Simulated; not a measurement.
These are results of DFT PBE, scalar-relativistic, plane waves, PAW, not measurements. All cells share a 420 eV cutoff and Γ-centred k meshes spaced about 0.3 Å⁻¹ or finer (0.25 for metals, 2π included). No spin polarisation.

These are static total energies at zero pressure.

Two forms of Zn₄Te₃O were relaxed alike.

A.

```
Zn Te O
1.0
     4.15510    0.00000    0.00000
     0.00000    8.41505    0.00000
     0.00000    0.00000    5.55397
Zn Te O
4 3 1
Direct
  0.00000 0.30436 0.95951
  0.50000 0.00000 0.47599
  0.00000 0.69564 0.95951
  0.50000 0.50000 0.58349
  0.50000 0.27245 0.25176
  0.00000 0.00000 0.76206
  0.50000 0.72755 0.25176
  0.00000 0.50000 0.75592
```

B.

```
Zn Te O
1.0
     4.14683    0.00000    0.00000
     0.00000    4.14683    0.00000
     0.00000    0.00000   11.17069
Zn Te O
4 3 1
Direct
  0.00000 0.50000 0.06380
  0.50000 0.00000 0.93620
  0.50000 0.00000 0.35457
  0.00000 0.50000 0.64543
  0.50000 0.50000 0.21034
  0.50000 0.50000 0.78966
  0.00000 0.00000 0.50000
  0.00000 0.00000 0.00000
```

Problem. Which would you expect to be lower, and how large is the difference?

Solution. A is lower, by 26 meV/atom. A has space group Pmm2 (No. 25), 24.3 Å³/atom and no gap on its mesh; B has space group P-4m2 (No. 115), 24.0 Å³/atom and a gap of 0.51 eV. In A, Zn on a site of symmetry m has 1 O at 2.00 Å and 3 Te at 2.65–2.79 Å; Te on a site of symmetry m is surrounded by 4 Zn at 2.61–2.66 Å; O has 2 Zn at 2.00 Å and 2 Zn at 2.29 Å; 3 more sites not described. In B, Zn on its first site is surrounded by 2 O at 2.19 Å and 2 Te at 2.64 Å; around Te on a site of symmetry 2mm lie 4 Zn at 2.63–2.64 Å; O is surrounded by 4 Zn at 2.19 Å; 2 more sites not described. Both come from trial cells of a structure search, whose lowest cell (Pm, 26.0 Å³/atom) lies 42 meV/atom below the lower of the two.

Spin–orbit coupling, which can matter for Te, is left out. Kohn–Sham gaps at this level usually fall short of measured ones. The missing spin–orbit coupling can work the other way here. The zero gap of Pmm2 may come from the functional, which often closes small gaps. With atoms moved at random, A (by 42 meV/atom) and B (by 15 meV/atom) fell into a lower structure. Some types were kept out of the candidates beforehand, so the set may lack a known form.

Time and hardware: 3 of the runs behind this (PBE cell relaxation; inputs of 8 atoms) took 91 s to 4.6 min of wall time each, on one thread of Intel Xeon 6975P-C (Granite Rapids). Launch command: `dft run input.yaml --threads 1 --pin off --max-ram 2560MiB --backend cpu --events-out ev --progress --plain --runs-dir out`. The hosts were shared, so the times are rough. The program was a development build.
